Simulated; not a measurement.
The system is AgAu.

```xyz
2
Lattice="3.0574 0.0000 0.0000 0.0000 3.0574 0.0000 0.0000 0.0000 4.2953" Properties=species:S:1:pos:R:3 pbc="T T T"
Ag    0.0000    0.0000    0.0000
Au    1.5287    1.5287    2.1476
```

The cell was built by a generator and needn't be a form met in nature.

- Program: an electronic-structure code
- Task: relaxation of cell and atoms
- Functional: HSE06
- Potentials or basis: built-in PAW
- Cutoff: 420 eV (not typed: the program's choice for these potentials)
- k mesh: 5 × 5 × 3
- Occupations: fermi-dirac, width 0.05 eV
- Spin: no spin polarisation

At the start: volume 20.08 Å³/atom.

Problem. Where does the relaxation end?

Solution. It ends after 6 steps and the volume is 17.58 Å³/atom (-12.4 %); space group P4/mmm (No. 123, to 0.05 Å).

Step by step:
```csv
step,energy change (eV),largest force (eV/Å),volume (Å³)
1,0.0000,0.0000,40.15
2,-0.1948,0.0000,34.87
3,-0.1959,0.0000,35.25
4,-0.1963,0.0000,35.23
5,-0.1964,0.0000,35.16
6,-0.1923,0.0000,35.16
```

Final structure:
```
Ag Au
1.0
     2.90138    0.00000    0.00000
     0.00000    2.90138    0.00000
     0.00000    0.00000    4.17682
Ag Au
1 1
Direct
  0.00000 0.00000 0.00000
  0.50000 0.50000 0.50000
```

Caveat: the k mesh is coarse (spacing up to 0.49 Å⁻¹), so the values aren't converged, least of all with exact exchange; the plane-wave basis is chosen anew once the cell has moved, so the energies of steps on either side of that aren't comparable; the PAW data sets come from PBE, with cores solved anew for the run's functional, which leaves a small shift of forces and pressure.

Cost: the HSE06 cell relaxation behind this (2 atoms in its input) took 56 s on one NVIDIA H100 GPU, with 2 threads of AMD EPYC 7R13 (Zen 3). The host was shared with other jobs. The program was a development build.
